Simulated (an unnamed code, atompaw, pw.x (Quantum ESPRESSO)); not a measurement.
**What a changed setting does to a pw.x run (bcc K)**

Potential: PAW, atompaw 4.2.0.5, PBEsol; core [Ne], reference 3s2 3p6 4s0.75 4p0.25; waves: 3s (bound): rc 1.90 bohr; 4s (bound): rc 1.40 bohr; 3p (bound): rc 2.05 bohr; 4p (bound): rc 2.60 bohr; 3d channel at -0.1 Ry: rc 2.00 bohr; 3d channel at 0.3 Ry: rc 2.60 bohr; local part: bessel scheme, radius 1.90 bohr; core correction: smooth core density matched at 2.55 bohr; augmentation: gaussian compensation charge, radius 1.90 bohr; PAW radius 2.60 bohr; waves and projectors: custom rrkj vanderbiltortho.

The reference run (k-mesh 9³, cutoffs 40/400 Ry, Fermi–Dirac 0.01 Ry, mixing_beta 0.4, conv_thr 1e-9, no spin) gives -0.02 GPa at 71.488 Å³/atom, where all-electron LAPW gives -0.01 GPa. This run, with its own iteration cap, changes occupations to fixed, a wrong or extreme entry chosen on purpose.

```
&control
  calculation='scf', prefix='x', pseudo_dir='./', outdir='./tmp', tstress=.true., disk_io='none'
/
&system
  ibrav=0, nat=1, ntyp=1, ecutwfc=40, ecutrho=400, nbnd=12,
  occupations='fixed'
/
&electrons
  conv_thr=1e-09, mixing_beta=0.4, electron_maxstep=70
/
ATOMIC_SPECIES
K 1.0 K.UPF
CELL_PARAMETERS angstrom
  -2.61451448 2.61451448 2.61451448
  2.61451448 -2.61451448 2.61451448
  2.61451448 2.61451448 -2.61451448
ATOMIC_POSITIONS crystal
K 0.0000 0.0000 0.0000
K_POINTS automatic
9 9 9 0 0 0
```

```bash
pw.x < K.scf.in > K.scf.out
```

How does the run end?

It stops with "electrons: charge is wrong: smearing is needed".

```
Message from routine setup:
     the system is metallic, specify occupations
     Message from routine setup:
     using ibrav=0 with symmetry is DISCOURAGED, use correct ibrav instead
     lattice parameter (alat)  =       8.5576  a.u.
     unit-cell volume          =     482.4249 (a.u.)^3
     number of electrons       =         9.00
     number of Kohn-Sham states=           12
     kinetic-energy cutoff     =      40.0000  Ry
     charge density cutoff     =     400.0000  Ry
     scf convergence threshold =      1.0E-09
     Exchange-correlation= SLA PW PSX PSC
     number of k points=    35
     iteration #  1     ecut=    40.00 Ry     beta= 0.40
     Error in routine electrons (1):
     charge is wrong: smearing is needed
```

The run took about 9.9 s on one core of a shared host (Intel(R) Xeon(R) Platinum 8259CL CPU @ 2.50GHz, 96 threads, 755 GiB, load 56).

The version of Quantum ESPRESSO was 7.5.
